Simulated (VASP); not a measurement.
# GeSe: excited state by fixed occupations

GeSe, molecule in box, 2 atoms in the cell. PBE, excited states by fixed occupations; PAW potentials Ge_d, Se (PBE set).

Electron moved: highest filled to lowest empty level; Vacuum (Å): 12.

## Input

INCAR.step1:
```
SYSTEM = GeSe
ALGO = Normal ; EDIFF = 1E-6
ENCUT = 650 ; GGA = PE
ISMEAR = 0 ; ISPIN = 2
ISYM = 0 ; LASPH = .True.
LCHARG = .False. ; LMAXMIX = 4
LORBIT = 11 ; LREAL = .False.
LWAVE = .True. ; MAGMOM = 2*0
NBANDS = 18 ; NELM = 200
NUPDOWN = 0 ; PREC = Accurate
SIGMA = 0.01
```

INCAR.step2:
```
SYSTEM = GeSe
ALGO = Damped ; EDIFF = 1E-6
ENCUT = 650 ; FERDO = 9*1 1*0 1*1 9*0
FERWE = 10*1 10*0 ; GGA = PE
ISMEAR = -2 ; ISPIN = 2
ISTART = 1 ; ISYM = 0
LASPH = .True. ; LCHARG = .False.
LDIAG = .False. ; LMAXMIX = 4
LORBIT = 11 ; LREAL = .False.
LWAVE = .False. ; MAGMOM = 2*0
NBANDS = 20 ; NELM = 300
PREC = Accurate ; SIGMA = 0.01
TIME = 0.4
```

INCAR.step3, as INCAR.step2 but for:
```
- FERDO = 9*1 1*0 1*1 9*0
- FERWE = 10*1 10*0
+ FERDO = 9*1 11*0
+ FERWE = 11*1 9*0
```

KPOINTS:
```
k-points
0
Gamma
  1 1 1
```

POSCAR:
```
GeSe
1.0
   12.0000000000      0.0000000000      0.0000000000
    0.0000000000     12.3000000000      0.0000000000
    0.0000000000      0.0000000000     14.7350000000
Ge Se
1 1
Direct
    0.5000000000      0.5000000000      0.4275642100
    0.5000000000      0.5000000000      0.5724357900
```

Commands (each step's output is kept before the next begins):
```
cat potpaw_PBE.64/Ge_d/POTCAR potpaw_PBE.64/Se/POTCAR > POTCAR
cp INCAR.step1 INCAR
mpirun -np 4 vasp_gam > vasp.out
cp WAVECAR WAVECAR.0
cp INCAR.step2 INCAR
mpirun -np 4 vasp_gam > vasp.out
cp WAVECAR.0 WAVECAR
cp INCAR.step3 INCAR
mpirun -np 4 vasp_gam > vasp.out
```

## Result

- Vertical excitation (eV): 3.46
- Triplet (eV): 3.39
- Singlet after spin purification (eV): 3.52

Limits: The excited determinant mixes singlet and triplet.

VASP 6.6.1 took 445 s on 4 cores (Intel Xeon Platinum 8259CL @ 2.50GHz (Skylake/Cascade Lake)), a shared host.
